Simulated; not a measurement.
Energy ranking of Eu2BeAs2 structures

The calculation used DFT PBE, scalar-relativistic, plane waves, PAW. All cells share a 420 eV cutoff and Γ-centred k meshes spaced at most about 0.3 Å⁻¹ (about 0.25 or finer for metals, 2π included). Spin is collinear.

The zero of energy is the elements' standard structures at the same level; no fitted shifts are applied.

Temperature and zero-point effects are left out. The comparison covers the computed candidates alone. The reference form of As is held partly by dispersion forces, which this level lacks. The 4f shell of Eu is treated without a Hubbard U, which places its levels poorly. Another magnetic order may lie lower.

Invented guesses were relaxed alike, and ends that match in structure, energy and magnetic state were merged. ΔE counts from the first row. Coordination counts As atoms around Be and Eu (those within 1.25 times the shortest such distance or 1.15 times the sum of covalent radii; a plus sign parts nearer from farther groups; the shortest distance is added where it is long for a bond; a slash parts the counts of unlike sites). The ends were matched against large subsets of the Crystallography Open Database and the Materials Project, so a missing match doesn't prove that a structure is unreported.

| # | reached from | type and space group | atoms | Å³/atom | coordination | ΔE (meV/atom) | gap on mesh (eV) | moments | in databases |
| --- | --- | --- | --- | --- | --- | --- | --- | --- | --- |
| 1 | random cell | P4/mmm (No. 123) | 5 | 26.6 | Eu 2+4, Be 2 | 0 | 0.00 | parallel, 6.7 μB | no match |
| 2 | Y2SeO2 type (P-3m1) | P-3m1 (No. 164) | 5 | 25.8 | Eu 5, Be 6 from 3.2 Å | 28 | 0.00 | parallel, 6.6 μB | no match |
| 3 | random cell | P4/mmm (No. 123) | 5 | 31.9 | Eu 4/8 from 3.8 Å, Be 4 from 2.7 Å | 484 | 0.00 | parallel, 6.6 μB | no match |
| 4 | random cell | P6/mmm (No. 191) | 5 | 35.1 | Eu 6, Be 12 from 5.4 Å | 671 | 0.00 | opposed, 6.8 μB | no match |

The lowest: Space group P4/mmm (No. 123), tetragonal, a = 5.716 Å, c = 4.063 Å. Eu is surrounded by 2 As at 2.86 Å, 4 As at 3.51 Å and 4 Be at 3.51 Å; Be has 2 As at 2.03 Å; around As on its first site lie 2 Be at 2.03 Å and 4 Eu at 2.86 Å; As on its second site is surrounded by 8 Eu at 3.51 Å. Its energy over the elements is −0.51 eV/atom. A negative formation energy is needed for stability but isn't enough: competing phases decide. An observed structure of this formula, if there is one, may be missing.

```
Eu Be As
1.0
     5.71592    0.00000    0.00000
     0.00000    5.71592    0.00000
     0.00000    0.00000    4.06318
Eu Be As
2 1 2
Direct
  0.00000 0.50000 0.50000
  0.50000 0.00000 0.50000
  0.50000 0.50000 0.00000
  0.50000 0.50000 0.50000
  0.00000 0.00000 0.00000
```

The second: Space group P-3m1 (No. 164), trigonal, a = 4.954 Å, c = 6.075 Å. Eu has 5 As at 2.86–3.11 Å and 3 Be at 3.26 Å; around Be lie 6 As at 3.18 Å and 6 Eu at 3.26 Å; As has 5 Eu at 2.86–3.11 Å and 3 Be at 3.18 Å. Counting As atoms around Be and Eu, the first has Eu 2+4, Be 2 and the second has Eu 5, Be 6 from 3.2 Å. Cells relaxed within their symmetry can be saddle points. Some structure types and database cells were kept out of the candidates from the start, so a known form may be missing.
